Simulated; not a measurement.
How far is this SiO2 from the hull?

Theory: DFT PBE, scalar-relativistic, plane waves, PAW. All cells share a 420 eV cutoff and Γ-centred k meshes spaced at most about 0.3 Å⁻¹ (2π included). No spin polarisation.

Energies over the elements count from the elements' standard structures at the same level (O₂ as a molecule), with no fitted energy shifts.

Temperature and zero-point effects are left out.

The competitors are the elements and 3 reference phases of this chemical system (from databases or known types: Si3O, SiO, SiO2), relaxed at the same level; some compounds that the Crystallography Open Database lists (SiO3) aren't among them, so the margin is a lower bound.

The candidate was reached from: 3-, 6-connected net.

```
Si O
1.0
     8.76701    0.00000    0.00000
     0.00000    2.69328    0.00000
     0.00000    0.00000    4.42456
Si O
4 8
Direct
  0.63540 0.25000 0.04136
  0.86460 0.75000 0.54136
  0.13540 0.25000 0.45864
  0.36460 0.75000 0.95864
  0.77445 0.25000 0.33845
  0.72555 0.75000 0.83845
  0.27445 0.25000 0.16155
  0.22555 0.75000 0.66155
  0.46590 0.25000 0.79011
  0.03410 0.75000 0.29011
  0.96590 0.25000 0.70989
  0.53410 0.75000 0.20989
```

Problem. Where does it stand against these competitors?

Solution. Not the lowest form: another structure of the same formula lies lower. Its formation energy is -2.541 eV/atom. The lowest competing phase at this composition is this:

```tsv
phase	space group	source	share of atoms	ΔE_f (eV/atom)
SiO2	I-42d (No. 122)	COD	1.0000	-2.786
```

The candidate lies 0.25 eV/atom above this phase (0.24 eV/atom from unrounded values). Its margin to the true hull is at least that. The candidate matches no cell in the subsets of the Crystallography Open Database and the Materials Project at hand. The margin is far too high for a likely synthesis. Checks: no imaginary mode at Γ (other wave vectors untested).
